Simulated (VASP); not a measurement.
# BAs in VASP: notebook

Runs on BAs. Level: PBE. Tasks: single point.

Program: VASP 6.6.1. These are calculated values, not measurements. Logs are shortened: lines on timing, memory, paths and dates and some standing lists are left out, and cuts for length are marked.

## (1) The slab as given

The cell holds a slab with vacuum, 2 atoms: a = 3.305 Å, b = 3.305 Å, c = 18.000 Å, α = 90.00°, β = 90.00°, γ = 120.00°.

The cell was built by a generator and needn't be a form met in nature.

## (2) Single point, PBE

Input file INCAR:

```
SYSTEM = BAs
PREC = Accurate ; ENCUT = 520
EDIFF = 1E-7 ; ISMEAR = 0
SIGMA = 0.02 ; LREAL = .False.
LASPH = .True. ; NELM = 100
ALGO = Normal ; ISIF = 2
LWAVE = .False. ; LCHARG = .False.
LDIPOL = .True. ; IDIPOL = 3
DIPOL = 0.5 0.5 0.500 ; GGA = PE
NBANDS = 11
```

Input file KPOINTS:

```
regular mesh
0
Gamma
  9 9 1
  0 0 0
```

Input file POSCAR:

```
BAs
1.0
    3.3050990000      0.0000000000      0.0000000000
   -1.6525500000      2.8623000000      0.0000000000
    0.0000000000      0.0000000000     18.0000000000
B As
1 1
Direct
    0.3333333300      0.6666666700      0.5000000000
    0.6666666700      0.3333333300      0.5000000000
```

Potentials or basis: VASP PAW PBE potentials, release 64 (B, As).

Started as:

```sh
cat potpaw_PBE.64/B/POTCAR potpaw_PBE.64/As/POTCAR > POTCAR
mpirun -np 1 vasp_std > vasp.out
```

OUTCAR:

```text
SYSTEM = BAs
   PREC = Accurate
   ENCUT = 520
   EDIFF = 1E-7
   ISMEAR = 0
   LREAL = .False.
   LASPH = .True.
   NELM = 100
   ISIF = 2
   GGA = PE

 ion  position               nearest neighbor table
   1  0.333  0.667  0.500-   2 1.91   2 1.91   2 1.91
   2  0.667  0.333  0.500-   1 1.91   1 1.91   1 1.91

  LATTYP: Found a hexagonal cell.
 ALAT       =     3.3050990000
 C/A-ratio  =     5.4461303580

  Lattice vectors:

 A1 = (   3.3050990000,   0.0000000000,   0.0000000000)
 A2 = (  -1.6525500000,   2.8623000000,   0.0000000000)
 A3 = (   0.0000000000,   0.0000000000,  18.0000000000)

Analysis of symmetry for initial positions (statically):
=====================================================================
 Subroutine PRICEL returns:
 Original cell was already a primitive cell.

 Routine SETGRP: Setting up the symmetry group for a
 hexagonal supercell.

 Subroutine GETGRP returns: Found 12 space group operations
 (whereof 12 operations were pure point group operations)
 out of a pool of 24 trial point group operations.

The static configuration has the point symmetry D_3h.

Analysis of symmetry for dynamics (positions and initial velocities):
=====================================================================
 Subroutine PRICEL returns:
 Original cell was already a primitive cell.

 Routine SETGRP: Setting up the symmetry group for a
 hexagonal supercell.

 Subroutine GETGRP returns: Found 12 space group operations
 (whereof 12 operations were pure point group operations)
 out of a pool of 24 trial point group operations.

The dynamic configuration has the point symmetry D_3h.

 Subroutine INISYM returns: Found 12 space group operations
 (whereof 12 operations are pure point group operations),
 and found     1 'primitive' translations

----------------------------------------------------------------------------------------

                                     Primitive cell

  volume of cell :     170.2833

  direct lattice vectors                    reciprocal lattice vectors
     3.305099000  0.000000000  0.000000000     0.302562798  0.174684747  0.000000000
    -1.652550000  2.862300000  0.000000000     0.000000000  0.349369388  0.000000000
     0.000000000  0.000000000 18.000000000     0.000000000  0.000000000  0.055555556

  length of vectors
     3.305099000  3.305099513 18.000000000     0.349369443  0.349369388  0.055555556

  position of ions in fractional coordinates (direct lattice)
     0.333333330  0.666666670  0.500000000
     0.666666670  0.333333330  0.500000000

  ion indices of the primitive-cell ions
   primitive index   ion index
                 1           1
                 2           2

----------------------------------------------------------------------------------------

 KPOINTS: regular mesh

Automatic generation of k-mesh.
 Grid dimensions read from file:
 generate k-points for:    9    9    1

 Generating k-lattice:

  Cartesian coordinates                     Fractional coordinates (reciprocal lattice)
     0.033618089  0.019409416  0.000000000     0.111111111 -0.000000000  0.000000000
     0.000000000  0.038818821  0.000000000     0.000000000  0.111111111  0.000000000
     0.000000000  0.000000000  0.055555556     0.000000000  0.000000000  1.000000000

  Length of vectors
     0.038818827  0.038818821  0.055555556

  Shift w.r.t. Gamma in fractional coordinates (k-lattice)
     0.000000000  0.000000000  0.000000000

 Subroutine IBZKPT returns following result:
 ===========================================

 Found     12 irreducible k-points:

 Following reciprocal coordinates:
            Coordinates               Weight
  0.000000  0.000000  0.000000      1.000000
  0.111111  0.000000  0.000000      6.000000
  0.222222  0.000000  0.000000      6.000000
  0.333333  0.000000  0.000000      6.000000
  0.444444  0.000000  0.000000      6.000000
  0.111111  0.111111  0.000000      6.000000
  0.222222  0.111111  0.000000     12.000000
  0.333333  0.111111  0.000000     12.000000
  0.444444  0.111111  0.000000      6.000000
  0.222222  0.222222  0.000000      6.000000
  0.333333  0.222222  0.000000     12.000000
  0.333333  0.333333  0.000000      2.000000
   k-points           NKPTS =     12   k-points in BZ     NKDIM =     12   number of bands    NBANDS=     11
   number of dos      NEDOS =    301   number of ions     NIONS =      2
   total plane-waves  NPLWV = 109760
   dimension x,y,z NGX =    28 NGY =   28 NGZ =  140
   dimension x,y,z NGXF=    56 NGYF=   56 NGZF=  280
   ions per type =               1   1
   NGX,Y,Z   is equivalent  to a cutoff of  14.08, 14.08, 12.93 a.u.
   NGXF,Y,Z  is equivalent  to a cutoff of  28.17, 28.17, 25.86 a.u.
 SYSTEM =  BAs
   PREC   = accura    normal or accurate (medium, high low for compatibility)
   ISTART =      0    job   : 0-new  1-cont  2-samecut
   ICHARG =      2    charge: 1-file 2-atom 10-const
   ISPIN  =      1    spin polarized calculation?
   LNONCOLLINEAR =      F non collinear calculations
   LSORBIT =      F    spin-orbit coupling
   LASPH  =      T    aspherical Exc in radial PAW
   ENCUT  =  520.0 eV  38.22 Ry    6.18 a.u.   6.15  6.15 33.47*2*pi/ulx,y,z
   NELM   =    100;   NELMIN=  2; NELMDL= -5     # of ELM steps
   EDIFF  = 0.1E-06   stopping-criterion for ELM
   LREAL  =      F    real-space projection
   EDIFFG = 0.1E-05   stopping-criterion for IOM
   NSW    =      0    number of steps for IOM
   IBRION =     -1    ionic relax: 0-MD 1-quasi-New 2-CG
   NFREE  =      0    steps in history (QN), initial steepest desc. (CG)
   ISIF   =      2    stress and relaxation
   ISYM   =      2    0-nonsym 1-usesym 2-fastsym
   POTIM  = 0.5000    time-step for ionic-motion
   TEBEG  =    0.0;   TEEND  =   0.0 temperature during run
   PSTRESS=    0.0 pullay stress
   NELECT =       8.0000    total number of electrons
   NUPDOWN=      -1.0000    fix difference up-down
   EMIN   =  10.00;   EMAX   =-10.00  energy-range for DOS
   EFERMI =   0.00;   METHOD = LEGACY
   ISMEAR =     0;   SIGMA  =   0.02  broadening in eV -4-tet -1-fermi 0-gaus
   EFERMI_NEDOS =   21; number of points for ismear=-14 and -15
   IALGO  =     38    algorithm
   IMIX   =      4    mixing-type and parameters
     AMIX     =   0.40;   BMIX     =  1.00
     AMIX_MAG =   1.60;   BMIX_MAG =  1.00
  volume/ion in A,a.u.               =      85.14       574.56
  Fermi-wavevector in a.u.,A,eV,Ry     =   0.590719  1.116297  4.747735  0.348949
  Thomas-Fermi vector in A             =   1.638869
   LORBIT       =      0    0 simple, 1 ext, 2 COOP (PROOUT), +10 PAW based schemes
   GGA     = PE    functional components
   LHFCALC =     F    Hartree Fock is set to
   AEXX    =    0.0000 exact exchange contribution
   IVDW    =     0    specifies the selected vdW correction
   LEPSILON=     F    determine dielectric tensor
   LRPA    =     F    only Hartree local field effects (RPA)
 non-spin polarized calculation
 Gauss-broadening in eV      SIGMA  =   0.02
  energy-cutoff  :      520.00
  volume of cell :      170.28
 maximum number of plane-waves:      4615
 NGX is ok and might be reduce to    28
   NGX = 13   NGY = 13   NGZ = 67

 dipolmoment           0.000000      0.000000     -0.000000 electrons x Angstroem

 number of electron       8.0000000 magnetization

 dipolmoment           0.000000      0.000000      0.000000 electrons x Angstroem

 Free energy of the ion-electron system (eV)
  ---------------------------------------------------
  ext. energy  EPLUGINS =         0.00000000
  ---------------------------------------------------
  free energy    TOTEN  =       -10.57308270 eV

  energy without entropy =      -10.57308270  energy(sigma->0) =      -10.57308270

 E-fermi :  -3.0087     XC(G=0):  -2.4171

 val. band max:       -3.1008173756   @ k =   0.3333   0.3333   0.0000
 cond. band min:      -2.4112769858   @ k =   0.3333   0.3333   0.0000
 fundamental gap:      0.6895403898
 Fermi energy:        -3.0086794587

 k-point     1 :       0.0000    0.0000    0.0000
  band No.  band energies     occupation
      1     -17.3020      2.00000
      2      -7.3354      2.00000
      3      -4.5714      2.00000
      4      -4.5714      2.00000
      5       0.3924      0.00000
      6       1.4594      0.00000
      7       1.5361      0.00000
      8       1.9166      0.00000
      9       1.9585      0.00000
     10       1.9585      0.00000
     11       3.1985      0.00000

 k-point     2 :       0.1111    0.0000    0.0000
  band No.  band energies     occupation
      1     -17.1208      2.00000
      2      -7.1303      2.00000
      3      -5.6277      2.00000
      4      -4.9570      2.00000
      5       0.6090      0.00000
      6       1.2690      0.00000
      7       1.6778      0.00000
      8       2.1292      0.00000
      9       2.7366      0.00000
     10       2.8835      0.00000
     11       3.3873      0.00000

 k-point     3 :       0.2222    0.0000    0.0000
  band No.  band energies     occupation
      1     -16.5882      2.00000
      2      -7.6963      2.00000
      3      -6.5254      2.00000
      4      -5.7188      2.00000
      5       0.5851      0.00000
      6       1.2775      0.00000
      7       2.1735      0.00000
      8       2.5326      0.00000
      9       2.8051      0.00000
     10       4.1295      0.00000
     11       4.3611      0.00000
[... 99 lines left out ...]
 k-point    11 :       0.3333    0.2222    0.0000
  band No.  band energies     occupation
      1     -14.4935      2.00000
      2     -11.0712      2.00000
      3      -8.7116      2.00000
      4      -3.9086      2.00000
      5      -1.6490      0.00000
      6       2.7669      0.00000
      7       3.8128      0.00000
      8       4.4271      0.00000
      9       5.6587      0.00000
     10       5.9154      0.00000
     11       6.2125      0.00000

 k-point    12 :       0.3333    0.3333    0.0000
  band No.  band energies     occupation
      1     -14.1476      2.00000
      2     -11.1693      2.00000
      3      -9.4123      2.00000
      4      -3.1008      2.00000
      5      -2.4113      0.00000
      6       3.2684      0.00000
      7       3.8760      0.00000
      8       5.5611      0.00000
      9       6.2876      0.00000
     10       6.6852      0.00000
     11       7.4305      0.00000

------------------------ aborting loop because EDIFF is reached ----------------------------------------

 vacuum level on the upper side and lower side of the slab       (xc-potential included)        -0.076        -0.076

  FORCE on cell =-STRESS in cart. coord.  units (eV):
  Direction    XX          YY          ZZ          XY          YZ          ZX
  --------------------------------------------------------------------------------------
  -------------------------------------------------------------------------------------
  Total        2.7673628      2.7673634     -0.0056161     -0.0000005      0.0000000     -0.0000000
  in kB       26.0378159     26.0378215     -0.0528411     -0.0000045      0.0000000     -0.0000000
  external PRESSURE =      17.3409321 kB  Pullay stress =       0.0000000 kB

 VOLUME and BASIS-vectors are now :
 -----------------------------------------------------------------------------
  energy-cutoff  :      520.00
  volume of cell :      170.28
      direct lattice vectors                 reciprocal lattice vectors
     3.305099000  0.000000000  0.000000000     0.302562798  0.174684747  0.000000000
    -1.652550000  2.862300000  0.000000000     0.000000000  0.349369388  0.000000000
     0.000000000  0.000000000 18.000000000     0.000000000  0.000000000  0.055555556

 POSITION                                       TOTAL-FORCE (eV/Angst)
 -----------------------------------------------------------------------------------
     -0.00000      1.90820      9.00000        -0.000000      0.000000      0.000000
      1.65255      0.95410      9.00000         0.000000      0.000000      0.000000
 -----------------------------------------------------------------------------------
    total drift:                                0.000004      0.000004      0.000000

  FREE ENERGIE OF THE ION-ELECTRON SYSTEM (eV)
  ---------------------------------------------------
  free  energy   TOTEN  =       -10.5730827010 eV

  energy  without entropy=      -10.5730827010  energy(sigma->0) =      -10.57308270

 vacuum level on the upper side and lower side of the slab         1.628         1.628
```

Wall time 33 s (1 thread of Intel Xeon Platinum 8488C (Sapphire Rapids), shared host); peak memory 0.32 GiB.

Results:

| Property | Result |
| --- | --- |
| Free energy | -10.5731 eV |
| Band gap on the k mesh | 0.69 eV, direct |

Levels at points of the mesh, in eV from the valence-band top:
| k point | band 1 | band 2 | band 3 | band 4 | band 5 | band 6 | band 7 | band 8 |
| --- | --- | --- | --- | --- | --- | --- | --- | --- |
| (0.00, 0.00, 0.00) | -14.20 | -4.23 | -1.47 | -1.47 | 3.49 | 4.56 | 4.64 | 5.02 |

## (3) Single point, PBE

Input file INCAR:

```
  PREC = Accurate
  ENCUT = 520
  EDIFF = 1E-6
  ISMEAR = 0
  SIGMA = 0.1
  LREAL = F
  LASPH = T
  NELM = 100
  ALGO = Normal
  ISIF = 2
  LWAVE = F
  LCHARG = F
  LDIPOL = T
  IDIPOL = 3
  DIPOL = 0.5 0.5 0.500
  GGA = PE
  NBANDS = 11
```

Input file KPOINTS:

```
regular mesh
0
Gamma
  6 6 1
```

POSCAR is that of step 2.

Potentials or basis: VASP PAW PBE potentials, release 64 (B, As).

Started as:

```sh
cat potpaw_PBE.64/B/POTCAR potpaw_PBE.64/As/POTCAR > POTCAR
mpirun -np 1 vasp_std > vasp.out
```

OUTCAR:

```text
PREC = Accurate
   ENCUT = 520
   EDIFF = 1E-6
   ISMEAR = 0
   LREAL = F
   LASPH = T
   NELM = 100
   ISIF = 2
   GGA = PE

 ion  position               nearest neighbor table
   1  0.333  0.667  0.500-   2 1.91   2 1.91   2 1.91
   2  0.667  0.333  0.500-   1 1.91   1 1.91   1 1.91

  LATTYP: Found a hexagonal cell.
 ALAT       =     3.3050990000
 C/A-ratio  =     5.4461303580

  Lattice vectors:

 A1 = (   3.3050990000,   0.0000000000,   0.0000000000)
 A2 = (  -1.6525500000,   2.8623000000,   0.0000000000)
 A3 = (   0.0000000000,   0.0000000000,  18.0000000000)

[... 270 lines left out ...]

  FORCE on cell =-STRESS in cart. coord.  units (eV):
  Direction    XX          YY          ZZ          XY          YZ          ZX
  --------------------------------------------------------------------------------------
  -------------------------------------------------------------------------------------
  Total        2.8068345      2.8068351     -0.0056776     -0.0000005      0.0000000      0.0000000
  in kB       26.4092008     26.4092064     -0.0534202     -0.0000046      0.0000000      0.0000000
  external PRESSURE =      17.5883290 kB  Pullay stress =       0.0000000 kB

 VOLUME and BASIS-vectors are now :
 -----------------------------------------------------------------------------
  energy-cutoff  :      520.00
  volume of cell :      170.28
      direct lattice vectors                 reciprocal lattice vectors
     3.305099000  0.000000000  0.000000000     0.302562798  0.174684747  0.000000000
    -1.652550000  2.862300000  0.000000000     0.000000000  0.349369388  0.000000000
     0.000000000  0.000000000 18.000000000     0.000000000  0.000000000  0.055555556

 POSITION                                       TOTAL-FORCE (eV/Angst)
 -----------------------------------------------------------------------------------
     -0.00000      1.90820      9.00000        -0.000000     -0.000000      0.000000
      1.65255      0.95410      9.00000         0.000000      0.000000      0.000000
 -----------------------------------------------------------------------------------
    total drift:                                0.000004      0.000004      0.000000

  FREE ENERGIE OF THE ION-ELECTRON SYSTEM (eV)
  ---------------------------------------------------
  free  energy   TOTEN  =       -10.5587770709 eV

  energy  without entropy=      -10.5587769940  energy(sigma->0) =      -10.55877703

 vacuum level on the upper side and lower side of the slab         1.598         1.598
```

OSZICAR:

```text
N       E                     dE             d eps       ncg     rms          rms(c)
DAV:   1     0.474480142228E+02    0.47448E+02   -0.25313E+03   154   0.482E+02
DAV:   2    -0.704266039999E+01   -0.54491E+02   -0.46466E+02   215   0.947E+01
DAV:   3    -0.113943305542E+02   -0.43517E+01   -0.43415E+01   228   0.340E+01
[... 13 lines left out ...]
DAV:  17    -0.105587492464E+02   -0.33879E-04   -0.50123E-06   182   0.832E-03    0.112E-03
DAV:  18    -0.105587671576E+02   -0.17911E-04   -0.76100E-07   180   0.302E-03    0.441E-03
DAV:  19    -0.105587753380E+02   -0.81804E-05   -0.38702E-07   174   0.200E-03    0.161E-03
DAV:  20    -0.105587767498E+02   -0.14118E-05   -0.30665E-08   186   0.724E-04    0.939E-04
DAV:  21    -0.105587770709E+02   -0.32109E-06   -0.39401E-09   180   0.253E-04
   1 F= -.10558777E+02 E0= -.10558777E+02  d E =-.768932E-07
```

Wall time 22 s (1 thread of Intel Xeon Platinum 8488C (Sapphire Rapids), shared host); peak memory 0.31 GiB.

Results:

```
Free energy            : -10.5588 eV
Band gap on the k mesh : 0.67 eV, direct
```
